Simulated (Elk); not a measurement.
## A metal with nuclear charge 75.18 (Re–Os)

In a virtual crystal each site holds one averaged atom with a fractional nuclear charge, a model of a random alloy or of doping without local disorder.

Elk 11.2.3 (with local patches), all-electron APW+lo, LDA, scalar-relativistic bands, R·Kmax = 7.5, lmax = 8, energies extrapolated to zero smearing, Fermi–Dirac smearing of 0.054 eV, spheres of 2.45 bohr, meshes bcc 17×17×17, fcc 17×17×17, hcp 16×16×9; all structures at 15.58 Å³/atom, hcp at c/a = 1.62. For eight real non-magnetic metals such differences agreed with a second LAPW code within 2 meV/atom on the same meshes, but the meshes themselves leave up to 10 meV/atom. N(EF) comes from the interpolated density of states. The volume was set, not relaxed.

Problem. Which structure is lowest at this volume?

Solution. hcp, 108 meV/atom below fcc:

```
structure  E − E(bcc, no spin) (meV/atom)  N(EF), interpolated DOS (states/eV/atom)
      bcc                             0.0                                      1.28
      fcc                          -344.2                                      1.05
      hcp                          -451.8                                      0.76
```

Time and hardware: 3 timed runs behind this took 50 s to 2 min of wall time each, on one thread of Arm Neoverse N1. Launch command: `OMP_NUM_THREADS=1 elk`. The hosts were shared with other jobs, which can slow a run.
